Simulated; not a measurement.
A decomposition energy, worked out: Ga5BSb6

Method: DFT PBE, scalar-relativistic, plane waves, PAW. Settings: cutoff 420 eV, Γ-centred meshes spaced at most about 0.3 Å⁻¹, and about 0.25 Å⁻¹ or finer for metals (2π included), Gaussian smearing. No spin polarisation.

Energies over the elements count from the elements' standard structures at the same level, with no fitted energy shifts.

Temperature and zero-point effects are left out. These runs have no spin–orbit coupling, which can matter for Sb.

A trial structure of Ga5BSb6 (reached from: Ga and B ordered on zinc blende sites; relaxed: space group P-4m2 (No. 115), a = 4.265 Å, c = 18.349 Å) has a formation energy of 0.003 eV/atom. At its composition the lowest mixture among the elements and 3 reference phases computed alike (others may be missing) consists of these:

| phase | source | ΔE_f (eV/atom) |
| --- | --- | --- |
| B (solid) | element | 0.000 |
| Sb (solid) | element | -0.002 |
| GaSb (F-43m) | COD | -0.166 |

The lowest database cell of Sb (-0.002) lies slightly below the reference, hence the non-zero entry.

Question: Write the balanced decomposition and find its energy per atom, per formula unit and per mole of formula units.

Answer: Balancing Ga, B and Sb gives Ga5BSb6 → B + Sb + 5 GaSb. The left side holds 12 atoms, and the products take 1/12 (B), 1/12 (Sb) and 10/12 (GaSb) of them. The mixture therefore lies at 1/12 × (0.000) + 1/12 × (-0.002) + 10/12 × (-0.166) = -0.139 eV/atom. The reaction energy is -0.139 − (0.003) = -0.142 eV/atom. Times 12 atoms that is -1.704 eV per Ga5BSb6, and times 96.485 it is -164 kJ per mole of Ga5BSb6. Decomposition is downhill, so the trial structure is unstable against this mixture.
